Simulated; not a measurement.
Computed with DFT PBE, scalar-relativistic, plane waves, PAW. All cells share a 420 eV cutoff and Γ-centred k meshes spaced at most about 0.3 Å⁻¹ (about 0.25 or finer for metals, 2π included). No spin polarisation.

All energies are static (0 K, no zero-point motion).

Question: Order these relaxed structures of Al2InSb3 by energy, lowest first, with the energy over the lowest of them.
A.

```
CELL_PARAMETERS angstrom
-2.24537 2.24537 9.55460
2.24537 -2.24537 9.55460
2.24537 2.24537 -9.55460
ATOMIC_POSITIONS crystal
Al 0.66992 0.66992 0.00000
Al 0.33008 0.33008 0.00000
In 0.00000 0.00000 0.00000
Sb 0.59091 0.09090 0.50000
Sb 0.25000 0.75000 0.50000
Sb 0.90909 0.40909 0.50000
```

B.

```
CELL_PARAMETERS angstrom
5.85368 0.00000 0.00000
0.00000 8.92370 0.00000
0.00000 0.00000 3.02937
ATOMIC_POSITIONS crystal
Al 0.00000 0.66514 0.27617
Al 0.00000 0.33486 0.27617
In 0.00000 0.00000 0.76990
Sb 0.50000 0.00000 0.06724
Sb 0.50000 0.66725 0.18026
Sb 0.50000 0.33275 0.18026
```

C.

```
CELL_PARAMETERS angstrom
3.01492 0.00000 0.00000
0.00000 5.93075 0.00000
0.00000 0.00000 9.04455
ATOMIC_POSITIONS crystal
Al 0.00000 0.00000 0.30628
Al 0.00000 0.00000 0.61554
In 0.00000 0.00000 0.96590
Sb 0.00000 0.50000 0.28763
Sb 0.00000 0.50000 0.62111
Sb 0.00000 0.50000 0.95354
```

Answer: A (0 meV/atom), B (325 meV/atom), C (337 meV/atom). Forms: A I-4m2; B Pmm2; C Pmm2. Counting Sb atoms around Al and In (those within 1.25 times the shortest such distance or 1.15 times the sum of covalent radii, 1.27 where that leaves under three; a plus sign parts nearer from farther groups): A has Al 4, In 4; B has Al 2, In 2+2; C has Al 2, In 2. B holds Sb–Sb nets (shortest 2.98 Å); C holds Sb–Sb nets (shortest 3.01 Å) (bonds between like non-metal atoms; other contacts aren't counted). All come from invented guesses.

The k mesh leaves some 4 meV/atom of noise in the energy of each metallic cell. These runs have no spin–orbit coupling, which can matter for Sb. Cells relaxed within their symmetry can be saddle points. Some structure types and database cells were kept out of the candidates from the start, so a known form may be missing.
